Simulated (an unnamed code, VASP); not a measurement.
**ZnSiP2: VASP beside the unnamed code**

```
Zn Si P
1.0
     3.30299   -5.27015    0.00000
     3.30299    5.27015    0.00000
    -1.98154    0.00000    4.62328
Zn Si P
2 2 4
Cartesian
  1.8168 -1.5052 3.4675
  2.8076 1.5052 1.1558
  1.8168 5.2352 3.4675
  2.8076 -5.2352 1.1558
  0.0924 1.1573 2.8054
  3.5413 1.1573 4.1295
  4.5321 -1.1573 1.8179
  1.0831 -1.1573 0.4938
```

Alike in both runs: task single point; functional PBE; k mesh 4 × 4 × 4; occupations gaussian, width 0.1 eV; no spin polarisation.

|  | VASP | unnamed code |
| --- | --- | --- |
| version | VASP 6.6.1 | unnamed code |
| potentials or method | VASP PAW PBE potentials, release 64 (Zn, Si, P) | scalar-relativistic, plane waves, PAW |
| plane-wave cutoff (eV) | 520 | 420 |
| valence electrons in the cell | 52 | 52 |

VASP gave:

| Quantity | Value |
| --- | --- |
| gap on the k mesh at the Fermi level (eV) | none |
| pressure (GPa) | 12.3 |
| largest component of the traceless stress (GPa) | 5.16 |
| rms of the force components (eV/Å) | 1.781 |

Which values does the unnamed code return?

gap on the k mesh at the Fermi level (eV): none; pressure (GPa): 12.5; largest component of the traceless stress (GPa): 5.20; rms of the force components (eV/Å): 1.800.

Atom by atom the forces differ by 0.019 eV/Å (rms over components). A gap of «none» marks a metal or a gap that the smearing closes. With one functional, cell and mesh, what is left measures potentials, basis and numerics.

Caveats: forces of over 1 eV/Å show positions far from the minimum, so gaps and moduli don't describe the material at rest.

Run times:

|  | VASP | unnamed code |
| --- | --- | --- |
| wall time | not given | 10 s |
| run on | 1 core | 1 thread |
| processor | Intel Xeon Platinum 8488C (Sapphire Rapids) | Arm Neoverse V1 |
| launch command | `mpirun -np 1 vasp_std > vasp.out` | `dft run input.yaml --threads 1 --pin off --max-ram 2560MiB --backend cpu --events-out ev --progress --plain --runs-dir out` |

Each run was timed once on a shared host, so it is rough. A time includes anything else that the run computed. The unnamed code was a development build.
